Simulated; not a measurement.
**CdTe (zincblende): gap against strain (xy shear, engineering strain (angle))**

CdTe (zincblende), relaxed with r2SCAN in a plane-wave code, then strained (xy shear, engineering strain (angle); angles, axes as in the cell below) with the atoms relaxed again within the symmetry that is left. It is cubic, F-43m (No. 216); conventional cell a = 6.560 Å, 35.29 Å³ an atom. Cd is surrounded by 4 Te at 2.84 Å; Te is surrounded by 4 Cd at 2.84 Å. The values are computed, spin-unpolarised, and not measurements.

```yaml
crystal:
  lattice:
    - [0.00000, 3.27996, 3.27996]
    - [3.27996, 0.00000, 3.27996]
    - [3.27996, 3.27996, 0.00000]
  atoms:
    - { symbol: Cd, position: [0.00000, 0.00000, 0.00000] }
    - { symbol: Te, position: [0.25000, 0.25000, 0.25000] }
```

Gaps are the least over each mesh (PBE 6×6×6, r2SCAN 6×6×6, HSE06 4×4×4 when unstrained) and the special points, which keep their unstrained names; stress is the change from the unstrained cell, compression positive.

```
strain (%)  gap, PBE (eV)  gap, r2SCAN (eV)  gap, HSE06 (eV)  edges, HSE06  xy stress, r2SCAN (GPa)  energy rise, r2SCAN (meV/atom)
     -4.82          0.530             1.017            1.379             Γ                    +0.96                             5.1
     -0.48          0.650             1.149            1.514             Γ                    +0.10                             0.1
       0.0          0.662             1.161            1.527             Γ                     0.00                             0.0
      +1.0          0.637             1.135            1.500             Γ                    -0.20                             0.2
     +3.16          0.579             1.071            1.435             Γ                    -0.63                             2.2
     +4.04          0.553             1.043            1.406             Γ                    -0.80                             3.6
```

Task: Estimate the row for a strain of +3.0 %.

Result:
```
strain (%)  gap, PBE (eV)  gap, r2SCAN (eV)  gap, HSE06 (eV)  edges, HSE06  xy stress, r2SCAN (GPa)  energy rise, r2SCAN (meV/atom)
      +3.0          0.583             1.076            1.440             Γ                    -0.60                             2.0
```

No spin-orbit coupling is included; it can move band edges with weight on the heavy atoms by tenths of an eV.

The meshes of the hybrids are coarse, so their gaps aren't converged to the digits shown.

Wall-clock times with 2 atoms in the input: PBE single point (7 runs), 0.99 to 2.7 s each on 2 to 4 threads; r2SCAN single point (7 runs), 2.3 to 6 s each on 2 to 4 threads; HSE06 single point (7 runs), 12 to 29 s each on 2 to 4 threads, plus one NVIDIA H100 GPU for one of the runs. They ran on 2 to 4 threads of various AMD EPYC and Intel Xeon processors (where recorded), plus one NVIDIA H100 GPU for one of the runs. The times give a sense of scale, and aren't a controlled comparison. Some hosts were shared, so the times are rough. The program was a development build.
